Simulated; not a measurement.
All numbers below come from DFT PBE, scalar-relativistic, plane waves, PAW. Settings: cutoff 420 eV, Γ-centred meshes spaced at most about 0.3 Å⁻¹, and about 0.25 Å⁻¹ or finer for metals (2π included), Gaussian smearing. Spin is collinear in cells that carry moments; the others ran without spin or lost their moments.

Temperature and zero-point effects are left out.

Task: Order these relaxed structures of TiTe3Se by energy, lowest first, with the energy over the lowest of them.
A. (parallel moments up to 0.2 μB) Space group R-3m (No. 166), trigonal, a = 6.628 Å, c = 11.530 Å. Ti is surrounded by 6 Te at 2.71 Å; around Te lie 2 Ti at 2.71 Å, 4 Te at 3.31 Å and 2 Se at 3.31 Å; Se has 6 Te at 3.31 Å.
B. (no moments) Space group Pm-3m (No. 221), cubic, a = 5.272 Å. Ti has 6 Te at 2.64 Å; Te has 2 Ti at 2.64 Å, 4 Se at 3.73 Å and 8 Te at 3.73 Å; around Se lie 12 Te at 3.73 Å (long against the sum of covalent radii).
C. (parallel moments up to 2.0 μB) Space group Pm-3m (No. 221), cubic, a = 5.411 Å. Ti is surrounded by 12 Te at 3.83 Å; Te has 2 Se at 2.71 Å, 4 Ti at 3.83 Å and 8 Te at 3.83 Å; around Se lie 6 Te at 2.71 Å.

Result: A (0 meV/atom), B (74 meV/atom), C (583 meV/atom). Forms: A R-3m; B antiperovskite type, Pm-3m; C antiperovskite type, Pm-3m. Counting Te or Ti atoms around Se (for each partner element, those within 1.25 times its shortest distance or 1.15 times the sum of covalent radii, where it is the nearest in units of that sum or under 1.3; the shortest distance is added where it exceeds 1.18 times the sum of covalent radii): A has Se 6 from 3.3 Å; B has Se 12 from 3.7 Å; C has Se 6. All come from invented guesses. The lowest form computed isn't among them: it has space group P4mm (No. 99), 44.0 Å³/atom and lies 78 meV/atom below the best shown. Even the lowest of the cells shown lies +0.06 eV/atom against the elements.

Spin–orbit coupling, which can matter for Te, is left out. The magnetic state reached may not be the lowest. Cells relaxed within their symmetry can be saddle points. Some structure types and database cells were kept out of the candidates from the start, so a known form may be missing.
